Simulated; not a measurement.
Level of theory: DFT PBE, scalar-relativistic, plane waves, PAW. All cells share a 420 eV cutoff and Γ-centred k meshes spaced at most about 0.3 Å⁻¹ (about 0.25 or finer for metals, 2π included). No spin polarisation.

All energies are static (0 K, no zero-point motion).

Two relaxed structures of ZrNb2F5:

1.

Space group I4/mmm (No. 139). a = 3.340 Å, b = 3.340 Å, c = 16.855 Å, α = 90.00°, β = 90.00°, γ = 90.00°
```tsv
atom	site	symmetry	x	y	z
Zr	2b	4/mmm	0.5000	0.5000	0.0000
Nb	4e	4mm	0.0000	0.0000	0.1994
F	8g	2mm.	0.0000	0.5000	0.1025
F	2a	4/mmm	0.0000	0.0000	0.0000
```

2.

Space group Cmcm (No. 63). a = 4.608 Å, b = 9.761 Å, c = 10.306 Å, α = 90.00°, β = 90.00°, γ = 90.00°
```csv
atom,site,symmetry,x,y,z
Zr,4c,m2m,0.0000,0.1974,0.7500
Nb,8f,m..,0.5000,0.3121,0.9800
F,8f,m..,0.0000,0.0164,0.8785
F,8f,m..,0.0000,0.3722,0.8761
F,4c,m2m,0.0000,0.2572,0.2500
```

**Question.** Which would you expect to be lower, and how large is the difference?

**Answer.** Cell 1 is lower, by 116 meV/atom. Cell 1 has space group I4/mmm (No. 139), 11.8 Å³/atom and no gap on its mesh; cell 2 has space group Cmcm (No. 63), 14.5 Å³/atom and no gap. Counting F atoms around Nb and Zr (those within 1.25 times the shortest such distance or 1.15 times the sum of covalent radii, 1.27 where that leaves under three), cell 1 has Zr 12, Nb 4 and cell 2 has Zr 6, Nb 6. The denser one is the lower, and pressure would at first widen the difference. In cell 1, Zr has 12 F at 2.36–2.40 Å; around Nb lie 4 F at 2.34 Å and 4 Nb at 2.91 Å; F on a site of symmetry 2mm has 2 Nb at 2.34 Å, 6 F at 2.36–2.40 Å and 2 Zr at 2.40 Å; 1 more site not described. In cell 2, Zr is surrounded by 4 F at 2.14–2.21 Å, 2 F at 2.35 Å, 2 Nb at 2.78 Å and 4 Nb at 3.49 Å; Nb is surrounded by 3 F at 2.22–2.33 Å, 1 F at 2.46 Å, 2 F at 2.61 Å, 2 Nb at 2.64 Å, 1 Zr at 2.78 Å and 2 Zr at 3.49 Å; around F on a site of symmetry m lie 1 Zr at 2.21 Å, 2 Nb at 2.22–2.25 Å and 2 F at 2.52–2.65 Å; 2 more sites not described. Both come from invented guesses.

In I4/mmm an odd number of electrons in the primitive cell allows no gap without spin; a larger cell or a magnetic state could open one. A magnetic state wasn't ruled out in cells without spin, among them I4/mmm, Cmcm. Cells relaxed within their symmetry can be saddle points.
